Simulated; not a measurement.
Level of theory: DFT PBE, scalar-relativistic, plane waves, PAW. Settings: cutoff 420 eV, Γ-centred meshes spaced at most about 0.3 Å⁻¹, and about 0.25 Å⁻¹ or finer for metals (2π included), Gaussian smearing. No spin polarisation.

Each guess is relaxed in cell and atoms at zero pressure, on a coarse mesh first where it starts far from rest and then on a converged one. The steps can't lower the symmetry of the start, but it can rise. Energies are static (0 K, no zero-point motion).

Two unrelaxed guesses for Ga₃Te₂O:

A.

```yaml
crystal:
  lattice:
    - [2.95005, 1.70321, 4.30852]
    - [-2.95005, 1.70321, 4.30852]
    - [0.00000, -3.40643, 4.30852]
  atoms:
    - { symbol: Ga, position: [0.00000, 0.50000, 0.00000] }
    - { symbol: Ga, position: [0.50000, 0.00000, 0.00000] }
    - { symbol: Ga, position: [0.00000, 0.00000, 0.50000] }
    - { symbol: Te, position: [0.62769, 0.62769, 0.62769] }
    - { symbol: Te, position: [0.37231, 0.37231, 0.37231] }
    - { symbol: O, position: [0.00000, 0.00000, 0.00000] }
```

B.

```yaml
crystal:
  lattice:
    - [6.47649, 0.00000, 0.00000]
    - [-3.23825, 5.60881, 0.00000]
    - [0.00000, 0.00000, 3.55528]
  atoms:
    - { symbol: Ga, position: [0.50000, 0.00000, 0.50000] }
    - { symbol: Ga, position: [0.50000, 0.50000, 0.50000] }
    - { symbol: Ga, position: [0.00000, 0.50000, 0.50000] }
    - { symbol: Te, position: [0.33333, 0.66667, 0.00000] }
    - { symbol: Te, position: [0.66667, 0.33333, 0.00000] }
    - { symbol: O, position: [0.00000, 0.00000, 0.00000] }
```

Problem. Which guess leads to the lower structure, and by how much?

Solution. A ends lower, by 0.60 eV/atom. A: R-3m at 21.6 Å³/atom → R-3m at 21.7 Å³/atom; B: P6/mmm at 21.5 Å³/atom → P6/mmm at 28.9 Å³/atom. The shortest distance is 2.58 Å (Ga–O) in the end of A and 2.89 Å (Ga–Te) in the end of B. The end of A holds Te–Te pairs (shortest 2.93 Å); in the end of B the shortest Te–Te distance is 3.99 Å. End of A. Conventional cell: a = 6.529 Å, c = 10.595 Å. Ga is surrounded by 2 O at 2.58 Å and 2 Te at 2.80 Å; Te is surrounded by 3 Ga at 2.80 Å and 1 Te at 2.93 Å; O is surrounded by 6 Ga at 2.58 Å. End of B. Conventional cell: a = 6.915 Å, c = 4.192 Å. Around Ga lie 4 Te at 2.89 Å, 4 Ga at 3.46 Å and 4 O at 4.04 Å; Te is surrounded by 6 Ga at 2.89 Å, 5 Te at 3.99–4.19 Å and 3 O at 3.99 Å; O has 6 Te at 3.99 Å, 12 Ga at 4.04 Å and 2 O at 4.19 Å (long against covalent radii, as for large ions).

Ends held by symmetry can be saddle points. These runs have no spin–orbit coupling, which can matter for Te. In R-3m, P6/mmm an odd number of electrons in the primitive cell allows no gap without spin; a larger cell or a magnetic state could open one. O stands nearly free of neighbours here, and without spin polarisation the energy of such atoms comes out too high.
